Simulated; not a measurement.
# ZrNiS, relaxation

The command:

```bash
dft run input.yaml --threads 2 --pin off --max-ram 4096MiB --backend cpu --events-out ev --progress --plain --runs-dir out
```

input.yaml:

```yaml
crystal:
  lattice:
    - [6.735993, -0.002453, 0.009171]
    - [-0.001227, 3.369459, 0.002935]
    - [3.378419, 0.005443, 7.685964]
  atoms:
    - { symbol: S, position: [0.198478, 0.499315, 0.611604] }
    - { symbol: S, position: [0.696388, 0.48938, 0.61206] }
    - { symbol: S, position: [0.056286, 0.004965, 0.381671] }
    - { symbol: S, position: [0.553241, 0.00683, 0.373247] }
    - { symbol: Ni, position: [0.007622, 0.971301, 0.015306], spin: 2.0 }
    - { symbol: Ni, position: [0.497908, 0.992701, 0.008241], spin: 2.0 }
    - { symbol: Ni, position: [0.24701, 0.493462, 0.996149], spin: 2.0 }
    - { symbol: Ni, position: [0.735918, 0.509604, 0.008408], spin: 2.0 }
    - { symbol: Zr, position: [0.375781, 0.497147, 0.259825] }
    - { symbol: Zr, position: [0.873933, 0.489318, 0.274717] }
    - { symbol: Zr, position: [0.389935, 0.005237, 0.723989] }
    - { symbol: Zr, position: [0.878189, 0.982746, 0.731082] }
kpoints:
  mp_grid: { grid: [3, 5, 3], shift: [0.5, 0.0, 0.0] }
magnetization:
  spin_polarized: true
scf:
  occupations: { method: fermi_dirac }
  lower_state_search: "off"
hamiltonian:
  pseudopotentials: { kind: paw }
  xc: pbe
  hubbard:
    sites: [{ species: Ni, l: d, u_eff: 5.69 }]
    projectors: all-electron-ortho-atomic
basis:
  ecutwfc: 420
  fft_grid_basis: typed
relax:
  max_steps: 60
output:
  forces: true
  stress: true
  eigenvalues: true
  bader: false
  populations: true
  elf: true
  write_potential: true
  volumetric_format: npy
  dos:
    e_range: [-12, 8]
    de: 0.05
    projected: { site_lists: { Ni: [Ni], S: [S], Zr: [Zr] } }
  write_density: true
checkpoint:
  read: saved_state
```

Origin of the cell: a cell with some sites substituted, so it need not be a known compound.

The smearing width isn't typed, so it takes its default of 0.1 eV.

The saved state is a converged single point of the same cell.

Steps:

```tsv
step	ΔF (meV/atom)	max force component (eV/Å)	SCF iterations	step was
1	0.0	1.443	17	accepted
2	-45.8	0.680	15	accepted
3	-55.5	0.043	14	accepted
4	-55.5	0.017	14	accepted
5	-55.5	0.003	7	accepted
```

The starting structure.

Space group P1 (No. 1); the run's cell has a = 6.736 Å, b = 3.369 Å, c = 8.396 Å, α = 89.93°, β = 66.19°, γ = 90.04°. Shortest distances: Ni–Ni 2.24 Å, S–Zr 2.42 Å, Ni–Zr 2.49 Å, S–S 2.92 Å, Ni–S 3.22 Å, Zr–Zr 3.31 Å.

After:

Space group P-1 (No. 2); the run's cell has a = 6.736 Å, b = 3.369 Å, c = 8.396 Å, α = 89.93°, β = 66.19°, γ = 90.04°. Shortest distances: Ni–Ni 2.38 Å, S–Zr 2.55 Å, Ni–Zr 2.62 Å, S–S 2.98 Å, Zr–Zr 3.37 Å, Ni–S 3.38 Å.

```yaml
crystal:
  lattice:
    - [6.73599, -0.00245, 0.00917]
    - [-0.00123, 3.36946, 0.00294]
    - [3.37842, 0.00544, 7.68596]
  atoms:
    - { symbol: S, position: [0.19233, 0.49494, 0.61711] }
    - { symbol: S, position: [0.69228, 0.49494, 0.61714] }
    - { symbol: S, position: [0.05950, 0.99541, 0.38223] }
    - { symbol: S, position: [0.55948, 0.99541, 0.38225] }
    - { symbol: Ni, position: [0.00104, 0.99541, 0.99907] }
    - { symbol: Ni, position: [0.50104, 0.99539, 0.99908] }
    - { symbol: Ni, position: [0.25072, 0.49490, 0.00033] }
    - { symbol: Ni, position: [0.75073, 0.49490, 0.00032] }
    - { symbol: Zr, position: [0.36981, 0.49575, 0.26211] }
    - { symbol: Zr, position: [0.86979, 0.49576, 0.26211] }
    - { symbol: Zr, position: [0.38198, 0.99459, 0.73729] }
    - { symbol: Zr, position: [0.88199, 0.99462, 0.73726] }
```

| Property | Result |
| --- | --- |
| Free energy lowered by | 55.5 meV/atom |
| Final pressure | 18.44 GPa |
| Relaxation steps listed | 5 |
| Gap on the mesh | none (metal) |

Caveats: a starting moment was lost; the SCF threshold is looser than advised for a stress; the k mesh is coarse if the cell is a metal.

It ran for 9.3 min on 2 threads of Arm Neoverse V2, on a shared host, peak memory 1 GiB, from a saved density.
